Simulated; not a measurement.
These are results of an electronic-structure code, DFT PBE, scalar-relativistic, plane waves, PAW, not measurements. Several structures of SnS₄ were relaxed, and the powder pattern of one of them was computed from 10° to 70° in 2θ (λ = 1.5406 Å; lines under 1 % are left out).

Cu Kα1 powder pattern (kinematic, no thermal factors).
```tsv
2θ (°)	relative intensity
17.62	100
18.73	100
25.83	16
32.74	25
35.68	29
37.42	7
37.99	72
40.59	27
42.17	58
49.20	16
51.01	14
53.10	51
54.39	5
54.71	4
58.35	2
58.45	5
61.55	2
63.80	14
65.24	2
68.54	13
68.63	12
```

Problem. Which structure gives it?
A.

Space group I-43m (No. 217). a = 6.261 Å, b = 6.261 Å, c = 6.261 Å, α = 90.00°, β = 90.00°, γ = 90.00°
| atom | site | symmetry | x | y | z |
| --- | --- | --- | --- | --- | --- |
| Sn | 2a | -43m | 0.0000 | 0.0000 | 0.0000 |
| S | 8c | .3m | 0.2736 | 0.7264 | 0.2736 |

B.

Space group P6/mmm (No. 191). a = 5.465 Å, b = 5.465 Å, c = 5.029 Å, α = 90.00°, β = 90.00°, γ = 120.00°
```csv
atom,site,symmetry,x,y,z
Sn,1b,6/mmm,0.0000,0.0000,0.5000
S,3g,mmm,0.5000,0.0000,0.5000
S,1a,6/mmm,0.0000,0.0000,0.0000
```

C.

Space group R-3m:H (No. 166). a = 3.787 Å, b = 3.787 Å, c = 32.214 Å, α = 90.00°, β = 90.00°, γ = 120.00°
```json
{"atom": "Sn", "site": "3a", "symmetry": "-3m", "x": "0.0000", "y": "0.0000", "z": "0.0000"}
{"atom": "S", "site": "6c", "symmetry": "3m", "x": "0.6667", "y": "0.3333", "z": "0.9549"}
{"atom": "S", "site": "6c", "symmetry": "3m", "x": "0.3333", "y": "0.6667", "z": "0.8435"}
```

Solution. B. Its strongest line, at 2θ = 18.73°, has d = λ/(2 sin θ) = 4.733 Å and is the (1 0 0) reflection of the conventional P6/mmm cell with a = 5.465 Å, c = 5.029 Å. The others have their strongest lines at 20.0° (A); 30.6° (C).

The cells needn't be stable.
